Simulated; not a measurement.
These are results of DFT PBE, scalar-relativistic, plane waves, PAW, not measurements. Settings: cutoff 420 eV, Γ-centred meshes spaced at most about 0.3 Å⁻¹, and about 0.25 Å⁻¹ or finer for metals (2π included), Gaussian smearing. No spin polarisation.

These are static total energies at zero pressure.

Task: Order these relaxed structures of SrB2 by energy, lowest first, with the energy over the lowest of them.
1.

```
Sr B
1.0
     3.30497    0.00000    0.00000
    -1.65249    2.86219    0.00000
     0.00000    0.00000    4.41677
Sr B
1 2
Direct
  0.00000 0.00000 0.50000
  0.33333 0.66667 0.00000
  0.66667 0.33333 0.00000
```

2.

```
Sr B
1.0
     1.58233   -3.96064    0.00000
     1.58233    3.96064    0.00000
     0.00000    0.00000    3.95445
Sr B
1 2
Direct
  0.00000 0.00000 0.00000
  0.26397 0.73603 0.50000
  0.73603 0.26397 0.50000
```

Result: 2 (0 meV/atom), 1 (275 meV/atom). Forms: cell 2 Cmmm; cell 1 AlB2 type, P6/mmm. Counting B atoms around Sr (those within 1.25 times the shortest such distance or 1.15 times the sum of covalent radii; a plus sign parts nearer from farther groups): cell 2 has Sr 4+8; cell 1 has Sr 12. Cell 2 holds B–B chains (shortest 1.60 Å); cell 1 holds B–B nets (shortest 1.91 Å). Origin: cell 1, invented; cell 2, invented, then shaken at random and relaxed again. Shaken at random and relaxed again, cell 1 falls into cell 2, 275 meV/atom lower, so it is a saddle point or a shallow minimum.

Cells without such a test can be saddle points. Some types were kept out of the candidates beforehand, so the set may lack a known form.
